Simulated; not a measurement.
## Polarity and tunnelling in TaN/BP/ZrB2

Wanted: the change of resistance of TaN/BP/ZrB2 with the barrier's polarity. The lower electrode is TaN rock salt(111), the upper one ZrB2 AlB2(0001); the barrier is BP zinc blende(111) (whole bilayers). In the first transport cell, after relaxation, the nearest pair of electrode and barrier is N–P at 3.44 Å, at a slant, too long for a bond, at the lower face and B–P at 2.88 Å, along the normal, too long for a bond, at the upper one. A gap without bonds adds to the barrier. All share a net of side 3.125 Å, which strains the lower electrode by +0.0 %, the upper one by -1.7 % and the barrier by -2.9 %, against typed lattice constants near PBE's. The first steps treat the bulk electrodes alone.

Method: PBE DFT, plane waves, PAW files, in the first sound run; inputs show where later runs differ.

### Step 1. Starting point

The structure is cubic, space group Fm-3m (No. 225). The conventional cell has a = 4.420 Å, b = 4.420 Å, c = 4.420 Å, α = 90.00°, β = 90.00°, γ = 90.00°. Ta has 6 N at 2.21 Å nearest. N has 6 Ta at 2.21 Å nearest. Farther neighbours and most contacts between anions are not listed.

### Step 2. Layer spacing of the electrode, 6 atoms, electrode TaN rock salt(111)

The electrode is held to the junction's net and relaxed along the normal; its spacing is used for the ideal lead layers.

input.yaml

```yaml
crystal:
  lattice:
    - [3.125, 0.0, 0.0]
    - [-1.5625, 2.7063293868, 0.0]
    - [0.0, 0.0, 7.6563709557]
  atoms:
    - { symbol: Ta, position: [0.0, 0.0, 0.0] }
    - { symbol: "N", position: [0.3333333333, 0.6666666667, 0.1666666667] }
    - { symbol: Ta, position: [0.6666666667, 0.3333333333, 0.3333333333] }
    - { symbol: "N", position: [0.0, 0.0, 0.5] }
    - { symbol: Ta, position: [0.3333333333, 0.6666666667, 0.6666666667] }
    - { symbol: "N", position: [0.6666666667, 0.3333333333, 0.8333333333] }
kpoints:
  mp_grid: { grid: [12, 12, 4] }
scf:
  occupations: { method: fermi_dirac, width: 0.1 }
  max_iter: 150
hamiltonian:
  xc: pbe
relax:
  f_tol: 0.01
  max_steps: 40
  cell: { fix: [a, b, angles] }
```

The run is started by

```
> dft run input.yaml --threads 4 --pin off --max-ram 12288MiB --backend cpu --events-out ev --progress --plain --runs-dir out
```

Numbers of over 12 decimals in the logs are rounded to 6 here.

The log of the run:

```text
Engine: dft, aarch64-unknown-linux-gnu
Pseudopotentials: kind: paw
Pseudopotential: Ta, paw, valence charge 13, recommended cutoff 420 eV (normal), Ta.paw
Pseudopotential: N, paw, valence charge 5, recommended cutoff 420 eV (normal), N.paw
Functional definition: PBE
  parameter kappa = 0.804
  parameter beta = 0.066725
  exchange = pbe_x(kappa = kappa, mu = beta*pi^2/3)
  correlation = pbe_c(beta = beta)
Crystal: 6 atoms, lattice volume = 64.752 Å³
Basis set: ecut = 420 eV, 1249 PW (Γ), exchange–correlation on 48×48×108 points (8 copies of the dense FFT grid, shifted against one another)
Bands: 33, of which v1, the nominal top of the filled ones, is band 27 counted from 1 (26 counted from 0)
Symmetry: 36 space group operations
Space group: R-3m (ITA 166), of the structure as read, at distance tolerance 4.0e-5 Å
k-points: 69 of 576
Non-local potential: Ta, projectors of the file, l = 0: 3, l = 1: 2, l = 2: 2, l = 3: 1
Non-local potential: N, projectors of the file, l = 0: 2, l = 1: 2, l = 2: 1
PAW form: soft (Blöchl's): semilocal exchange-correlation on the pseudo side does not see the compensation charge
PAW one-centre angular grid: Ta, 590 points (default); XC on 64 Gauss nodes
PAW one-centre angular grid: N, 110 points (default); XC on 64 Gauss nodes
Initial density: superposition of atomic densities (neutral atoms: chi_scale 0, normalization atom), corrected by the library's trained network
Initial wavefunctions: pseudopotential atomic-orbital guess
Functional: x = pbe(κ = 0.804, μ = 0.219515), c = pbe(β = 0.066725)
SCF iter   1: F=—  HF=-30953.796627 eV  |F-HF|=—  |Δ(HF+E_count)|=         —  Δρ=1.76e-3  dr2=9.64e-4  ethr=1.77e-3  ⟨swp⟩=5.5  Hψ=20017  notcnv=0  defer=12
automatic band count: the SCF goes on with 39 bands, as 33 were too few: the levels above may hold too much charge
preconditioner: auto → Kerker (q_TF=auto, 2.647 Å⁻¹)  [metal: Δε(μ)=0.038 eV  Ē_g=10.864 eV  σ=0.100 eV  W_gap=0.09  n_scr=24 (ndim 8)  ℏωp=25.3 eV  f_vac=0.000  D(μ)=2.42/eV (n_scr^D=24)]
SCF iter   2: F=—  HF=-30953.796590 eV  |F-HF|=—  |Δ(HF+E_count)|=   3.73e-5  Δρ=9.58e-4  dr2=2.17e-4  ethr=1.79e-6  ⟨swp⟩=2.1  Hψ=5112  notcnv=0  defer=11
SCF iter   3: F=—  HF=-30953.796950 eV  |F-HF|=—  |Δ(HF+E_count)|=   3.61e-4  Δρ=1.79e-4  dr2=1.54e-5  ethr=4.01e-7  ⟨swp⟩=2.0  Hψ=3438  notcnv=0  defer=11
SCF iter   4: F=—  HF=-30953.796990 eV  |F-HF|=—  |Δ(HF+E_count)|=   3.97e-5  Δρ=5.21e-5  dr2=1.12e-6  ethr=2.85e-8  ⟨swp⟩=2.3  Hψ=3474  notcnv=0  defer=11
iter 5 did not close the SCF: its close was put off for the readings that it lacked (scf_convergence_deferred on its scf_iter line)
SCF iter   5: F=-30953.796990 eV  HF=-30953.796990 eV  |F-HF|=8.72e-9  |Δ(HF+E_count)|=   2.25e-7  Δρ=6.37e-6  dr2=1.29e-8  ethr=2.07e-9  ⟨swp⟩=2.9  Hψ=4742  notcnv=0  defer=11
SCF iter   6: F=-30953.796990 eV  HF=-30953.796990 eV  |F-HF|=1.56e-10  |Δ(HF+E_count)|=   1.07e-8  Δρ=1.04e-6  dr2=2.74e-10  ethr=2.39e-11  ⟨swp⟩=2.0  Hψ=7685  notcnv=0
SCF 1 converged in 6 iterations: F = -30953.796990 eV  dr2 = 2.74e-10
  greatest PAW one-centre occupation: 0.999 electrons in one spin orbital (limit 2), on the Ta atom at site 4 (counted from 0), in its partial waves of l = 0
relax step   1: F+E_penalty+E_count = -30953.79699038 eV  Δ(F+E_penalty+E_count) = +0.000e0 eV  max|allowed force component| = 4.042e-27 eV/Å  Δτ_max = 0.0000 Å  P = -0.510 GPa  Ω = 64.752 Å³  fix = [a, b, alpha, beta, gamma]  reactions: a -0.257, b -0.257 GPa  (6 SCF iters, dr2 threshold 1.00e-7 eV, accepted)
Crystal: 6 atoms, lattice volume = 64.537 Å³
Bands: 39, of which v1, the nominal top of the filled ones, is band 27 counted from 1 (26 counted from 0)
Initial density: handed on by an earlier stage of this run
Initial wavefunctions: those handed on with the density
iter 1 solved again at ethr=5.65e-7 eV; its pass at ethr=3.10e-3 eV (dr2=3.05e-4 eV) is discarded
SCF iter   1: F=—  HF=-30953.798107 eV  |F-HF|=—  |Δ(HF+E_count)|=         —  Δρ=7.00e-4  dr2=3.19e-4  ethr=5.65e-7  ⟨swp⟩=2.5  Hψ=11198  notcnv=0
preconditioner: auto → Kerker (q_TF=auto, 2.648 Å⁻¹)  [metal: Δε(μ)=0.031 eV  Ē_g=10.907 eV  σ=0.100 eV  W_gap=0.08  n_scr=24 (ndim 8)  ℏωp=25.3 eV  f_vac=0.000  D(μ)=2.40/eV (n_scr^D=24)]
SCF iter   2: F=—  HF=-30953.798096 eV  |F-HF|=—  |Δ(HF+E_count)|=   1.11e-5  Δρ=3.39e-4  dr2=8.31e-5  ethr=5.65e-7  ⟨swp⟩=1.6  Hψ=2751  notcnv=0
SCF iter   3: F=—  HF=-30953.798069 eV  |F-HF|=—  |Δ(HF+E_count)|=   2.66e-5  Δρ=6.69e-5  dr2=3.70e-6  ethr=1.54e-7  ⟨swp⟩=2.5  Hψ=3419  notcnv=0
iter 4 did not close the SCF: its close was put off for the readings that it lacked (scf_convergence_deferred on its scf_iter line)
SCF iter   4: F=-30953.798068 eV  HF=-30953.798068 eV  |F-HF|=3.60e-8  |Δ(HF+E_count)|=   1.06e-6  Δρ=1.60e-5  dr2=9.89e-8  ethr=6.84e-9  ⟨swp⟩=2.5  Hψ=3903  notcnv=0
iter 5 did not close the SCF: its close was put off for the readings that it lacked (scf_convergence_deferred on its scf_iter line)
SCF iter   5: F=-30953.798068 eV  HF=-30953.798068 eV  |F-HF|=1.27e-10  |Δ(HF+E_count)|=   4.49e-9  Δρ=1.94e-6  dr2=1.57e-9  ethr=1.83e-10  ⟨swp⟩=2.2  Hψ=3626  notcnv=0
SCF iter   6: F=-30953.798068 eV  HF=-30953.798068 eV  |F-HF|=3.27e-11  |Δ(HF+E_count)|=  2.87e-10  Δρ=2.02e-7  dr2=2.11e-11  ethr=2.91e-12  ⟨swp⟩=1.0  Hψ=6745  notcnv=0
SCF 2 converged in 6 iterations: F = -30953.798068 eV  dr2 = 2.11e-11
relax step   2: F+E_penalty+E_count = -30953.79806828 eV  Δ(F+E_penalty+E_count) = -1.078e-3 eV  max|allowed force component| = 3.888e-27 eV/Å  Δτ_max = 0.0000 Å  P = +0.596 GPa  Ω = 64.537 Å³  energy of the carried Pulay correction = +6.702e-4 eV  fix = [a, b, alpha, beta, gamma]  reactions: a +0.687, b +0.687 GPa  (6 SCF iters, dr2 threshold 6.00e-7 eV, accepted)
Crystal: 6 atoms, lattice volume = 64.600 Å³
iter 1 solved again at ethr=4.87e-8 eV; its pass at ethr=3.10e-3 eV (dr2=2.63e-5 eV) is discarded
SCF iter   1: F=—  HF=-30953.797909 eV  |F-HF|=—  |Δ(HF+E_count)|=         —  Δρ=2.04e-4  dr2=2.73e-5  ethr=4.87e-8  ⟨swp⟩=2.5  Hψ=10875  notcnv=0
preconditioner: auto → Kerker (q_TF=auto, 2.648 Å⁻¹)  [metal: Δε(μ)=0.028 eV  Ē_g=10.895 eV  σ=0.100 eV  W_gap=0.07  n_scr=24 (ndim 8)  ℏωp=25.3 eV  f_vac=0.000  D(μ)=2.40/eV (n_scr^D=24)]
SCF iter   2: F=—  HF=-30953.797956 eV  |F-HF|=—  |Δ(HF+E_count)|=   4.72e-5  Δρ=9.88e-5  dr2=7.07e-6  ethr=4.87e-8  ⟨swp⟩=1.6  Hψ=2765  notcnv=0
iter 3 did not close the SCF: its close was put off for the readings that it lacked (scf_convergence_deferred on its scf_iter line)
SCF iter   3: F=-30953.797954 eV  HF=-30953.797954 eV  |F-HF|=1.69e-7  |Δ(HF+E_count)|=   2.26e-6  Δρ=1.96e-5  dr2=3.19e-7  ethr=1.31e-8  ⟨swp⟩=2.4  Hψ=3396  notcnv=0
iter 4 did not close the SCF: its close was put off for the readings that it lacked (scf_convergence_deferred on its scf_iter line)
SCF iter   4: F=-30953.797954 eV  HF=-30953.797954 eV  |F-HF|=3.06e-9  |Δ(HF+E_count)|=   9.27e-8  Δρ=4.66e-6  dr2=8.43e-9  ethr=5.90e-10  ⟨swp⟩=2.4  Hψ=3881  notcnv=0
iter 5 did not close the SCF: its close was put off for the readings that it lacked (scf_convergence_deferred on its scf_iter line)
SCF iter   5: F=-30953.797954 eV  HF=-30953.797954 eV  |F-HF|=1.82e-11  |Δ(HF+E_count)|=  4.95e-10  Δρ=5.62e-7  dr2=1.33e-10  ethr=1.56e-11  ⟨swp⟩=2.2  Hψ=3645  notcnv=0
SCF iter   6: F=-30953.797954 eV  HF=-30953.797954 eV  |F-HF|=7.28e-12  |Δ(HF+E_count)|=  2.55e-11  Δρ=5.78e-8  dr2=1.56e-12  ethr=1.00e-12  ⟨swp⟩=1.0  Hψ=5660  notcnv=0
SCF 3 converged in 6 iterations: F = -30953.797954 eV  dr2 = 1.56e-12
relax step   3: F+E_penalty+E_count = -30953.79795373 eV  Δ(F+E_penalty+E_count) = +1.146e-4 eV  max|allowed force component| = 1.395e-26 eV/Å  Δτ_max = 0.0000 Å  P = +0.273 GPa  Ω = 64.600 Å³  energy of the carried Pulay correction = +4.756e-4 eV  fix = [a, b, alpha, beta, gamma]  reactions: a +0.412, b +0.412 GPa  (6 SCF iters, dr2 threshold 4.32e-7 eV, accepted)
Initial wavefunctions: pseudopotential atomic-orbital guess (no wavefunctions were taken with the density)
iter 1 solved again at ethr=4.61e-8 eV; its pass at ethr=3.10e-3 eV (dr2=2.49e-5 eV) is discarded
SCF iter   1: F=—  HF=-30953.797526 eV  |F-HF|=—  |Δ(HF+E_count)|=         —  Δρ=1.38e-5  dr2=1.59e-8  ethr=4.61e-8  ⟨swp⟩=3.2  Hψ=17503  notcnv=0
preconditioner: auto → Kerker (q_TF=auto, 2.648 Å⁻¹)  [metal: Δε(μ)=0.027 eV  Ē_g=10.896 eV  σ=0.100 eV  W_gap=0.07  n_scr=24 (ndim 8)  ℏωp=25.3 eV  f_vac=0.000  D(μ)=2.40/eV (n_scr^D=24)]
SCF iter   2: F=—  HF=-30953.797576 eV  |F-HF|=—  |Δ(HF+E_count)|=   5.00e-5  Δρ=7.55e-6  dr2=4.06e-9  ethr=2.94e-11  ⟨swp⟩=2.3  Hψ=4690  notcnv=0
SCF iter   3: F=—  HF=-30953.797576 eV  |F-HF|=—  |Δ(HF+E_count)|=   1.36e-8  Δρ=6.52e-7  dr2=1.06e-10  ethr=7.51e-12  ⟨swp⟩=2.0  Hψ=3730  notcnv=0
iter 4 did not close the SCF: its close was put off for the readings that it lacked (scf_convergence_deferred on its scf_iter line)
SCF iter   4: F=-30953.797576 eV  HF=-30953.797576 eV  |F-HF|=1.46e-11  |Δ(HF+E_count)|=  7.28e-11  Δρ=1.48e-7  dr2=2.93e-12  ethr=1.00e-12  ⟨swp⟩=1.0  Hψ=2691  notcnv=0
iter 5 did not close the SCF: its close was put off for the readings that it lacked (scf_convergence_deferred on its scf_iter line)
SCF iter   5: F=-30953.797576 eV  HF=-30953.797576 eV  |F-HF|=1.09e-11  |Δ(HF+E_count)|=  1.82e-11  Δρ=2.35e-8  dr2=2.29e-13  ethr=1.00e-12  ⟨swp⟩=1.0  Hψ=2691  notcnv=0
iter 6 did not close the SCF: its close was put off for the readings that it lacked (scf_convergence_deferred on its scf_iter line)
SCF iter   6: F=-30953.797576 eV  HF=-30953.797576 eV  |F-HF|=7.28e-12  |Δ(HF+E_count)|=  3.64e-12  Δρ=5.87e-9  dr2=1.98e-14  ethr=1.00e-12  ⟨swp⟩=1.0  Hψ=2691  notcnv=0
iter 7 did not close the SCF: its close was put off for the readings that it lacked (scf_convergence_deferred on its scf_iter line)
SCF iter   7: F=-30953.797576 eV  HF=-30953.797576 eV  |F-HF|=7.28e-12  |Δ(HF+E_count)|=    0.00e0  Δρ=2.52e-9  dr2=2.30e-15  ethr=1.00e-12  ⟨swp⟩=1.0  Hψ=2691  notcnv=0
SCF iter   8: F=-30953.797576 eV  HF=-30953.797576 eV  |F-HF|=1.46e-11  |Δ(HF+E_count)|=    0.00e0  Δρ=3.54e-10  dr2=7.09e-17  ethr=1.00e-12  ⟨swp⟩=1.0  Hψ=5660  notcnv=0
SCF 4 converged in 8 iterations: F = -30953.797576 eV  dr2 = 7.09e-17
relax step   4: F+E_penalty+E_count = -30953.79757632 eV  Δ(F+E_penalty+E_count) = +3.774e-4 eV  max|allowed force component| = 3.879e-28 eV/Å  Δτ_max = 0.0000 Å  P = +0.262 GPa  Ω = 64.600 Å³  fix = [a, b, alpha, beta, gamma]  reactions: a +0.406, b +0.406 GPa  stress off target by 2.43e-2 GPa on what of the cell is left free  SCF on the basis re-selected at this cell (its energy is not comparable with the rows above)  (8 SCF iters)
basis re-selected at this cell: Δ(F+E_penalty+E_count) = +3.774e-4 eV, ΔP = -0.011 GPa vs the last step (what re-selecting the basis moved, of the pressure what is left beyond the Pulay correction that the steps carried, after the strain that the cell walked since its last selection, with what the two solves' SCF thresholds leave and, on support functions, any second-order correction that the steps lacked; it is no m [...]
SCF converged after 8 iterations
Free energy (F): -30953.797576 eV
Harris-Foulkes:  -30953.797576 eV  (|F-HF|=1.46e-11)
Internal energy: -30953.717320 eV  (E = F + TS)
E sigma→0 (E₀):  -30953.757448 eV
Entropy (-TS):   -0.080257 eV (-13.376 meV/atom)
Fermi energy:    21.404148 eV
--- Per-component energies (eV) ---
  E_band       = -146.753418
  E_kinetic    = 1501.407392
  E_local      = -1775.215388  (includes V_loc(G=0)·N_el)
  E_nonlocal   = 179.489284
  E_hartree    = 596.340433
  E_xc         = -839.914233
  E_vxc        = -847.326766  (∫ρ·V_xc dr)
  E_paw        = -25572.698512  (= ΣΔE_a)
  E_vpaw       = -397.789273  (= ΣTr[D̂ρ^β])
  E_aug_tail   = 0.000466  (compensation charges beyond the density's cutoff)
  E_ewald      = -5043.126763
  E_smearing   = -0.080257  (= −TS)
  E_closure    = 0.000000  (closes the sum)
  Σ components = -30953.797576   (vs F -30953.797576, Δ=0.00e0)
--- Forces (eV/Å), atoms counted from 1 ---
  atom   1  Ta     0.00000000     0.00000000     0.00000000
  atom   2  N      0.00000000     0.00000000     0.00000000
  atom   3  Ta     0.00000000     0.00000000    -0.00000000
  atom   4  N      0.00000000    -0.00000000     0.00000000
  atom   5  Ta     0.00000000     0.00000000     0.00000000
  atom   6  N     -0.00000000     0.00000000     0.00000000
  max |Σ_I F_I| component: 1.73e-28 eV/Å
--- Stress (GPa, compression-positive) ---
        0.405565      -0.000000       0.000000
       -0.000000       0.405565      -0.000000
        0.000000      -0.000000      -0.024333
  P = ⅓ Tr σ = 0.2623 GPa (2.623 kbar)
--- Relaxed structure (3 steps of the walk, 3 accepted, 1 SCFs on fresh bases) ---
  F+E_penalty+E_count = -30953.79757632 eV   max|allowed force component| = 3.879e-28 eV/Å   (the final SCF, on the basis selected at the relaxed cell)
  cell:  # Å, volume = 64.5995 Å³
    - [3.125000, 0, 0]
    - [-1.562500, 2.706329, 0]
    - [0, 0, 7.638333]
  atoms:
    - { symbol: Ta, position: [0, 0, 0] }
    - { symbol: N, position: [0.333333, 0.666667, 0.166667] }
    - { symbol: Ta, position: [0.666667, 0.333333, 0.333333] }
    - { symbol: N, position: [0, 0, 0.5] }
    - { symbol: Ta, position: [0.333333, 0.666667, 0.666667] }
    - { symbol: N, position: [0.666667, 0.333333, 0.833333] }
```

The job ended after 8.6 s (4 threads of Arm Neoverse V1, shared host; peak memory 0.46 GiB).

Relaxation path:

```csv
step,energy less that of the first step (eV),largest force component (eV/Å),pressure (GPa),volume (Å³)
1,0.0000,0.0000,-0.51,64.75
2,-0.0011,0.0000,0.60,64.54
3,-0.0010,0.0000,0.27,64.60
4*,-0.0006,0.0000,0.26,64.60
```

Relaxation steps marked * repeat the geometry before them on a plane-wave basis chosen anew for their cell, so energy and pressure can jump there.

The run keeps the 36 symmetry operations that it works with, so distortions that break them were not tested.

```csv
cell as run,before,after,change
a (Å),3.125,3.125,-0.0 %
b (Å),3.125,3.125,-0.0 %
c (Å),7.656,7.638,-0.2 %
volume (Å³/atom),10.79,10.77,-0.2 %
```

Final coordinates:

```cif
data_structure
_symmetry_space_group_name_H-M 'P 1'
_symmetry_Int_Tables_number 1
_cell_length_a 3.1250
_cell_length_b 3.1250
_cell_length_c 7.6383
_cell_angle_alpha 90.000
_cell_angle_beta 90.000
_cell_angle_gamma 120.000
_cell_volume 64.60
loop_
_atom_site_label
_atom_site_type_symbol
_atom_site_fract_x
_atom_site_fract_y
_atom_site_fract_z
_atom_site_occupancy
Ta1 Ta 0.00000 0.00000 0.00000 1
N2 N 0.33333 0.66667 0.16667 1
Ta3 Ta 0.66667 0.33333 0.33333 1
N4 N 0.00000 0.00000 0.50000 1
Ta5 Ta 0.33333 0.66667 0.66667 1
N6 N 0.66667 0.33333 0.83333 1
```

Numbers from this step:

- free energy: -30953.7976 eV
- Fermi energy: 21.40 eV
- pressure: 0.2623 GPa

The cell shrank by 0.2 % in volume.

[end of part 1 of 7]

[Logs are printed without paths, hosts, clocks, repeated set-up lines and the standing remarks that a program may print on its own settings, such as how far it seeks lower states.]

[Hosts, paths, dates, database ids (printed as entryN), source tags and the programs' standing remarks are cut or masked in the printed files.]
